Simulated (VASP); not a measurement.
# Sc (an interface model) in VASP: notebook

The runs below take Sc (an interface model) through relaxation of cell and atoms, single point, with PBEsol.

Everything below comes from runs of VASP 6.6.1. Logs are shortened: lines on timing, memory, paths and dates and some standing lists are left out, and cuts for length are marked.

### 1 Starting point

The cell holds a interface, 8 atoms: a = 3.273 Å, b = 3.273 Å, c = 20.380 Å, α = 90.00°, β = 90.00°, γ = 120.00°.

The cell was built by a generator and needn't be a form met in nature.

### 2 Relaxation of cell and atoms, PBEsol

The input, INCAR:

```
PREC = Accurate
ENCUT = 520
EDIFF = 1E-7
ISMEAR = 1
SIGMA = 0.1
LREAL = F
LASPH = T
NELM = 120
ALGO = Normal
ISIF = 3
LWAVE = F
LCHARG = F
GGA = PS
IBRION = 2
NSW = 90
EDIFFG = -0.01
LATTICE_CONSTRAINTS = .FALSE. .FALSE. .TRUE.
KPAR = 2
```

The input, KPOINTS:

```
regular mesh
0
Gamma
  16 16 4
```

The input, POSCAR:

```
Sc
1.0
    3.2731408400      0.0000000000      0.0000000000
   -1.6365704200      2.8346231400      0.0000000000
    0.0000000000      0.0000000000     20.3795557900
Sc
8
Direct
    0.0000000000      0.0000000000      0.0000000000
    0.3333330000      0.6666670000      0.1250000000
    0.0000000000      0.0000000000      0.2500000000
    0.3333330000      0.6666670000      0.3750000000
    0.6666670000      0.3333330000      0.5000000000
    0.3333330000      0.6666670000      0.6250000000
    0.6666670000      0.3333330000      0.7500000000
    0.3333330000      0.6666670000      0.8750000000
```

Potentials or basis: VASP PAW PBE potentials, release 64 (Sc_sv).

Command:

```
$ cat potpaw_PBE.64/Sc_sv/POTCAR > POTCAR
$ mpirun -np 2 vasp_std > vasp.out
```

OUTCAR:

```text
PREC = Accurate
   ENCUT = 520
   EDIFF = 1E-7
   ISMEAR = 1
   LREAL = F
   LASPH = T
   NELM = 120
   ISIF = 3
   GGA = PS
   IBRION = 2
   NSW = 90
   EDIFFG = -0.01

 ion  position               nearest neighbor table
   1  0.000  0.000  0.000-   2 3.17   8 3.17   2 3.17   8 3.17   2 3.17   8 3.17
   2  0.333  0.667  0.125-   1 3.17   3 3.17   1 3.17   3 3.17   1 3.17   3 3.17
   3  0.000  0.000  0.250-   2 3.17   4 3.17   2 3.17   4 3.17   2 3.17   4 3.17
   4  0.333  0.667  0.375-   3 3.17   5 3.17   5 3.17   3 3.17   3 3.17   5 3.17
   5  0.667  0.333  0.500-   4 3.17   6 3.17   4 3.17   6 3.17   4 3.17   6 3.17
   6  0.333  0.667  0.625-   5 3.17   7 3.17   5 3.17   7 3.17   5 3.17   7 3.17
   7  0.667  0.333  0.750-   6 3.17   8 3.17   6 3.17   8 3.17   6 3.17   8 3.17
   8  0.333  0.667  0.875-   1 3.17   7 3.17   7 3.17   1 3.17   1 3.17   7 3.17

  LATTYP: Found a hexagonal cell.
 ALAT       =     3.2731408400
 C/A-ratio  =     6.2262996877

  Lattice vectors:

 A1 = (   3.2731408400,   0.0000000000,   0.0000000000)
 A2 = (  -1.6365704200,   2.8346231400,   0.0000000000)
 A3 = (   0.0000000000,   0.0000000000,  20.3795557900)

Analysis of symmetry for initial positions (statically):
=====================================================================
 Subroutine PRICEL returns:
 Original cell was already a primitive cell.

 Routine SETGRP: Setting up the symmetry group for a
 hexagonal supercell.

 Subroutine GETGRP returns: Found 24 space group operations
 (whereof  6 operations were pure point group operations)
 out of a pool of 24 trial point group operations.

The static configuration has the point symmetry C_3v.
 The point group associated with its full space group is D_6h.

Analysis of symmetry for dynamics (positions and initial velocities):
=====================================================================
 Subroutine PRICEL returns:
 Original cell was already a primitive cell.

 Routine SETGRP: Setting up the symmetry group for a
 hexagonal supercell.

 Subroutine GETGRP returns: Found 24 space group operations
 (whereof  6 operations were pure point group operations)
 out of a pool of 24 trial point group operations.

The dynamic configuration has the point symmetry C_3v.
 The point group associated with its full space group is D_6h.

 Subroutine INISYM returns: Found 24 space group operations
 (whereof  6 operations are pure point group operations),
 and found     1 'primitive' translations

----------------------------------------------------------------------------------------

                                     Primitive cell

  volume of cell :     189.0840

  direct lattice vectors                    reciprocal lattice vectors
     3.273140840  0.000000000  0.000000000     0.305516948  0.176390291  0.000000000
    -1.636570420  2.834623140  0.000000000     0.000000000  0.352780582  0.000000000
     0.000000000  0.000000000 20.379555790     0.000000000  0.000000000  0.049068783

  length of vectors
     3.273140840  3.273140859 20.379555790     0.352780584  0.352780582  0.049068783

  position of ions in fractional coordinates (direct lattice)
     0.000000000  0.000000000  0.000000000
     0.333333000  0.666667000  0.125000000
     0.000000000  0.000000000  0.250000000
     0.333333000  0.666667000  0.375000000
     0.666667000  0.333333000  0.500000000
     0.333333000  0.666667000  0.625000000
     0.666667000  0.333333000  0.750000000
     0.333333000  0.666667000  0.875000000

  ion indices of the primitive-cell ions
   primitive index   ion index
                 1           1
                 2           2
                 3           3
                 4           4
                 5           5
                 6           6
                 7           7
                 8           8

----------------------------------------------------------------------------------------

 KPOINTS: regular mesh

Automatic generation of k-mesh.
 Grid dimensions read from file:
 generate k-points for:   16   16    4

 Generating k-lattice:

  Cartesian coordinates                     Fractional coordinates (reciprocal lattice)
     0.019094809  0.011024393  0.000000000     0.062500000  0.000000000  0.000000000
     0.000000000  0.022048786  0.000000000     0.000000000  0.062500000  0.000000000
     0.000000000  0.000000000  0.012267196     0.000000000  0.000000000  0.250000000

  Length of vectors
     0.022048786  0.022048786  0.012267196

  Shift w.r.t. Gamma in fractional coordinates (k-lattice)
     0.000000000  0.000000000  0.000000000

 Subroutine IBZKPT returns following result:
 ===========================================

 Found     90 irreducible k-points:

 Following reciprocal coordinates:
            Coordinates               Weight
  0.000000  0.000000  0.000000      1.000000
  0.062500  0.000000  0.000000      6.000000
  0.125000  0.000000  0.000000      6.000000
  0.187500  0.000000  0.000000      6.000000
  0.250000  0.000000  0.000000      6.000000
  0.312500  0.000000  0.000000      6.000000
[... 16 lines left out ...]
  0.187500  0.187500  0.000000      6.000000
  0.250000  0.187500  0.000000     12.000000
 [... further k-points ...]
   k-points           NKPTS =     90   k-points in BZ     NKDIM =     90   number of bands    NBANDS=     52
   number of dos      NEDOS =    301   number of ions     NIONS =      8
   total plane-waves  NPLWV =  92160
   dimension x,y,z NGX =    24 NGY =   24 NGZ =  160
   dimension x,y,z NGXF=    48 NGYF=   48 NGZF=  320
   ions per type =               8
   NGX,Y,Z   is equivalent  to a cutoff of  12.19, 12.19, 13.05 a.u.
   NGXF,Y,Z  is equivalent  to a cutoff of  24.38, 24.38, 26.10 a.u.
 SYSTEM =  unknown system
   PREC   = accura    normal or accurate (medium, high low for compatibility)
   ISTART =      0    job   : 0-new  1-cont  2-samecut
   ICHARG =      2    charge: 1-file 2-atom 10-const
   ISPIN  =      1    spin polarized calculation?
   LNONCOLLINEAR =      F non collinear calculations
   LSORBIT =      F    spin-orbit coupling
   LASPH  =      T    aspherical Exc in radial PAW
   ENCUT  =  520.0 eV  38.22 Ry    6.18 a.u.   6.09  6.09 37.89*2*pi/ulx,y,z
   NELM   =    120;   NELMIN=  2; NELMDL= -5     # of ELM steps
   EDIFF  = 0.1E-06   stopping-criterion for ELM
   LREAL  =      F    real-space projection
   EDIFFG = -.1E-01   stopping-criterion for IOM
   NSW    =     90    number of steps for IOM
   IBRION =      2    ionic relax: 0-MD 1-quasi-New 2-CG
   NFREE  =      1    steps in history (QN), initial steepest desc. (CG)
   ISIF   =      3    stress and relaxation
   ISYM   =      2    0-nonsym 1-usesym 2-fastsym
   POTIM  = 0.5000    time-step for ionic-motion
   TEBEG  =    0.0;   TEEND  =   0.0 temperature during run
   PSTRESS=    0.0 pullay stress
   NELECT =      88.0000    total number of electrons
   NUPDOWN=      -1.0000    fix difference up-down
   EMIN   =  10.00;   EMAX   =-10.00  energy-range for DOS
   EFERMI =   0.00;   METHOD = LEGACY
   ISMEAR =     1;   SIGMA  =   0.10  broadening in eV -4-tet -1-fermi 0-gaus
   EFERMI_NEDOS =   21; number of points for ismear=-14 and -15
   IALGO  =     38    algorithm
   IMIX   =      4    mixing-type and parameters
     AMIX     =   0.40;   BMIX     =  1.00
     AMIX_MAG =   1.60;   BMIX_MAG =  1.00
  volume/ion in A,a.u.               =      23.64       159.50
  Fermi-wavevector in a.u.,A,eV,Ry     =   1.268676  2.397450 21.899113  1.609539
  Thomas-Fermi vector in A             =   2.401758
   LORBIT       =      0    0 simple, 1 ext, 2 COOP (PROOUT), +10 PAW based schemes
   GGA     = PS    functional components
   LHFCALC =     F    Hartree Fock is set to
   AEXX    =    0.0000 exact exchange contribution
   IVDW    =     0    specifies the selected vdW correction
   LEPSILON=     F    determine dielectric tensor
   LRPA    =     F    only Hartree local field effects (RPA)
 conjugate gradient relaxation of ions
 non-spin polarized calculation
 Methfessel and Paxton  Order N= 1 SIGMA  =   0.10
  energy-cutoff  :      520.00
  volume of cell :      189.08
 maximum number of plane-waves:      5148
   NGX = 13   NGY = 13   NGZ = 75

--------------------------------------- Ionic step        1  -------------------------------------------

 number of electron      88.0000027 magnetization

 Free energy of the ion-electron system (eV)
  ---------------------------------------------------
  ext. energy  EPLUGINS =         0.00000000
  ---------------------------------------------------
  free energy    TOTEN  =       -52.74712260 eV

  energy without entropy =      -52.74549480  energy(sigma->0) =      -52.74658000

------------------------ aborting loop because EDIFF is reached ----------------------------------------

  FORCE on cell =-STRESS in cart. coord.  units (eV):
  Direction    XX          YY          ZZ          XY          YZ          ZX
  --------------------------------------------------------------------------------------
  -------------------------------------------------------------------------------------
  Total       -0.3884463     -0.3884463      0.4065071      0.0000000      0.0000000     -0.0000000
  in kB       -3.2914467     -3.2914468      3.4444822      0.0000000      0.0000000     -0.0000000
  external PRESSURE =      -1.0461371 kB  Pullay stress =       0.0000000 kB
[... 195 lines left out ...]
  energy  without entropy=      -52.7498426146  energy(sigma->0) =      -52.75070236

--------------------------------------- Ionic step        6  -------------------------------------------

 number of electron      88.0000020 magnetization

 Free energy of the ion-electron system (eV)
  ---------------------------------------------------
  ext. energy  EPLUGINS =         0.00000000
  ---------------------------------------------------
  free energy    TOTEN  =       -52.75113938 eV

  energy without entropy =      -52.74986973  energy(sigma->0) =      -52.75071616

 E-fermi :   3.8212     XC(G=0): -10.1495

 val. band max:        3.8178374369   @ k =   0.3125   0.0625   0.2500
 cond. band min:       3.8235944501   @ k =   0.4375   0.0625   0.0000
 fundamental gap:      0.0057570133
 Fermi energy:         3.8212069400

 k-point     1 :       0.0000    0.0000    0.0000
  band No.  band energies     occupation
      1     -45.3038      2.00000
      2     -45.3013      2.00000
      3     -45.2659      2.00000
      4     -45.2511      2.00000
      5     -45.2487      2.00000
      6     -45.2348      2.00000
[... 1309 lines left out ...]
     51       4.8329     -0.00000
     52       4.8956     -0.00000

 [... further k-points ...]

------------------------ aborting loop because EDIFF is reached ----------------------------------------

  FORCE on cell =-STRESS in cart. coord.  units (eV):
  Direction    XX          YY          ZZ          XY          YZ          ZX
  --------------------------------------------------------------------------------------
  -------------------------------------------------------------------------------------
  Total       -0.4720779     -0.4720779      0.0585847      0.0000000     -0.0000000      0.0000000
  in kB       -3.9887275     -3.9887276      0.4949993      0.0000000     -0.0000000      0.0000000
  external PRESSURE =      -2.4941519 kB  Pullay stress =       0.0000000 kB
[... 23 lines left out ...]
  FREE ENERGIE OF THE ION-ELECTRON SYSTEM (eV)
  ---------------------------------------------------
  free  energy   TOTEN  =       -52.7511393765 eV

  energy  without entropy=      -52.7498697313  energy(sigma->0) =      -52.75071616

 reached required accuracy - stopping structural energy minimisation
```

It took 19 min on 2 MPI ranks of Intel Xeon 6975P-C (Granite Rapids), shared host; peak memory 0.73 GiB.

Results:

```yaml
Free_energy: -52.7511 eV
Relaxed_volume: 23.70 Å³/atom
Relaxed_cell: a = 3.273 Å, b = 3.273 Å, c = 20.438 Å, α = 90.00°, β = 90.00°, γ = 120.00°
Space_group_after_relaxing_to_0.05_Å: P6_3/mmc (No. 194)
Energy_gained_by_relaxing: 0.5 meV/atom
Ionic_steps: 6
Pressure_after_relaxing: -0.2 GPa
Largest_force_after_relaxing: 0.004 eV/Å
Band_gap_on_the_k_mesh: none (metal or under the smearing width)
```

Forces in eV/Å, atoms in the order of the input:
```
Sc   0.000  0.000  0.004
Sc   0.000  0.000  0.000
Sc   0.000  0.000 -0.004
Sc   0.000  0.000  0.000
Sc   0.000  0.000  0.004
Sc   0.000  0.000  0.000
Sc   0.000  0.000 -0.004
Sc   0.000  0.000  0.000
```

Stress tensor (GPa, compression positive):
```
-0.40  0.00  0.00
 0.00 -0.40  0.00
 0.00  0.00  0.05
```

Step by step:
```
step  energy change (eV)  largest force (eV/Å)  pressure (GPa)  volume (Å³)
   1              0.0000                0.0892           -0.10       189.08
   2             -0.0020                0.0684           -0.24       189.55
   3             -0.0029                0.0454           -0.39       190.09
   4             -0.0037                0.0264           -0.33       189.87
   5             -0.0040                0.0008           -0.24       189.59
   6             -0.0040                0.0036           -0.25       189.62
```

Final structure:
```yaml
crystal:
  lattice:
    - [3.27314, 0.00000, 0.00000]
    - [-1.63657, 2.83462, 0.00000]
    - [0.00000, 0.00000, 20.43760]
  atoms:
    - { symbol: Sc, position: [0.00000, 0.00000, 0.00089] }
    - { symbol: Sc, position: [0.33333, 0.66667, 0.12500] }
    - { symbol: Sc, position: [0.00000, 0.00000, 0.24911] }
    - { symbol: Sc, position: [0.33333, 0.66667, 0.37500] }
    - { symbol: Sc, position: [0.66667, 0.33333, 0.50089] }
    - { symbol: Sc, position: [0.33333, 0.66667, 0.62500] }
    - { symbol: Sc, position: [0.66667, 0.33333, 0.74911] }
    - { symbol: Sc, position: [0.33333, 0.66667, 0.87500] }
```

Caveat: the PAW data sets were made with another functional, which shifts forces and pressure a little.

(Part 1 of 2 ends here.)
